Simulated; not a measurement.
Computed with DFT PBE, scalar-relativistic, plane waves, PAW. All cells share a 420 eV cutoff and Γ-centred k meshes spaced at most about 0.3 Å⁻¹ (about 0.25 or finer for metals, 2π included). Collinear spin in cells that started with moments and kept them past the coarse steps, no spin elsewhere.

Each of these unrelaxed guesses is relaxed in cell and atoms within its symmetry. A guess keeps its type if space group and coordination stay and the shape of the cell changes little (axis ratios within about 15 %, angles within 6°); the volume may change.

1. Na4BI

```
CELL_PARAMETERS angstrom
-3.34048 3.37604 3.54163
3.34048 -3.37604 3.54163
3.34048 3.37604 -3.54163
ATOMIC_POSITIONS crystal
Na 0.49628 0.19675 0.29953
Na 0.10278 0.80325 0.29953
Na 0.89722 0.19675 0.70047
Na 0.50372 0.80325 0.70047
B 0.00000 0.00000 0.00000
I 0.50000 0.50000 0.00000
```

2. Rb4Te3Au3

```
CELL_PARAMETERS angstrom
6.79033 0.00000 0.00000
-3.39517 5.88060 0.00000
0.00000 0.00000 9.75435
ATOMIC_POSITIONS crystal
Rb 0.86164 0.13836 0.50000
Rb 0.86164 0.72328 0.50000
Rb 0.27672 0.13836 0.50000
Rb 0.66667 0.33333 0.00000
Te 0.33333 0.66667 0.00000
Te 0.00000 0.00000 0.85424
Te 0.00000 0.00000 0.14576
Au 0.47242 0.52758 0.50000
Au 0.47242 0.94483 0.50000
Au 0.05517 0.52758 0.50000
```

3. AlO2 (collinear spin from parallel moments)

```
CELL_PARAMETERS angstrom
2.27623 1.31418 3.67481
-2.27623 1.31418 3.67481
0.00000 -2.62836 3.67481
ATOMIC_POSITIONS crystal
Al 0.79622 0.79622 0.79622
Al 0.19736 0.19736 0.19736
O 0.49813 0.06653 0.49813
O 0.49813 0.49813 0.06653
O 0.06653 0.49813 0.49813
O 0.94635 0.94635 0.94635
```

4. MnVC4N4 (collinear spin from parallel moments)

```
CELL_PARAMETERS angstrom
5.90860 0.00000 0.00000
0.00000 5.90860 0.00000
0.00000 0.00000 5.90860
ATOMIC_POSITIONS crystal
Mn 0.50000 0.50000 0.50000
V 0.00000 0.00000 0.00000
C 0.18732 0.18732 0.18732
C 0.18732 0.81268 0.81268
C 0.81268 0.18732 0.81268
C 0.81268 0.81268 0.18732
N 0.30164 0.30164 0.30164
N 0.30164 0.69836 0.69836
N 0.69836 0.30164 0.69836
N 0.69836 0.69836 0.30164
```

5. SrTaRh

```
CELL_PARAMETERS angstrom
4.20717 0.00000 0.00000
-2.10358 3.64351 0.00000
0.00000 0.00000 4.55566
ATOMIC_POSITIONS crystal
Sr 0.66667 0.33333 0.00000
Ta 0.00000 0.00000 0.50000
Rh 0.33333 0.66667 0.50000
```

6. KRh5

```
CELL_PARAMETERS angstrom
2.06702 -6.06722 0.00000
2.06702 6.06722 0.00000
0.00000 0.00000 4.12813
ATOMIC_POSITIONS crystal
K 0.00000 0.00000 0.00000
Rh 0.33658 0.66342 0.00000
Rh 0.66342 0.33658 0.00000
Rh 0.50000 0.50000 0.50000
Rh 0.83417 0.16583 0.50000
Rh 0.16583 0.83417 0.50000
```

Task: Which guesses survive the relaxation?

Result: Guesses 4, 5 and 6 keep their type.

```tsv
guess	kept	start group	end group	V start (Å³/atom)	V end	b/a and c/a, end over start	nearest neighbours start	nearest neighbours end
1	no	Immm	Immm	26.6	30.8	1.91, 3.20	B 4, I 4, Na 3	B 8, I 10, Na 6
2	no	P-6m2	P-6m2	39.0	49.9	1.00, 0.41	Au 2, Rb 2/9, Te 1/9	Au 2, Rb 4/6, Te 1/6
3	no	R3m	Pn-3m	11.0	11.3	-	Al 1/3, O 1/4	Al 4, O 2
4	yes	P-43m	P-43m	20.6	21.5	1.00, 1.00	C 1, Mn 4, N 1, V 4	C 1, Mn 4, N 1, V 4
5	yes	P-6m2	P-6m2	23.3	27.4	1.00, 1.14	Rh 3, Sr 12, Ta 3	Rh 3, Sr 12, Ta 3
6	yes	Cmmm	Cmmm	17.3	16.2	1.04, 0.99	K 12, Rh 12	K 12, Rh 12
```

Neighbours count within 15 % of an atom's shortest distance; end groups are read at 0.02 Å (0.05 Å in metals).

These runs have no spin–orbit coupling, which can matter for Au, I, Ta and Te. In such compounds of Mn and V a zero gap at this level may well be an artefact, since no Hubbard U is applied. A magnetic state wasn't ruled out in cells without spin, among them Rb4Te3Au3 P-6m2. The magnetic state reached may not be the lowest. Cells relaxed within their symmetry can be saddle points.

In counts of neighbours, a slash parts the counts of unlike sites.

Cost: 6 of the runs behind this (PBE cell relaxation; inputs of 3 to 10 atoms) took 22 s to 6.7 min of wall time each (median 2.8 min), on one thread of various AMD EPYC and Intel Xeon processors. Launch command: `dft run input.yaml --threads 1 --pin off --max-ram 2560MiB --backend cpu --events-out ev --progress --plain --runs-dir out`. The hosts were shared, and the program was a development build.
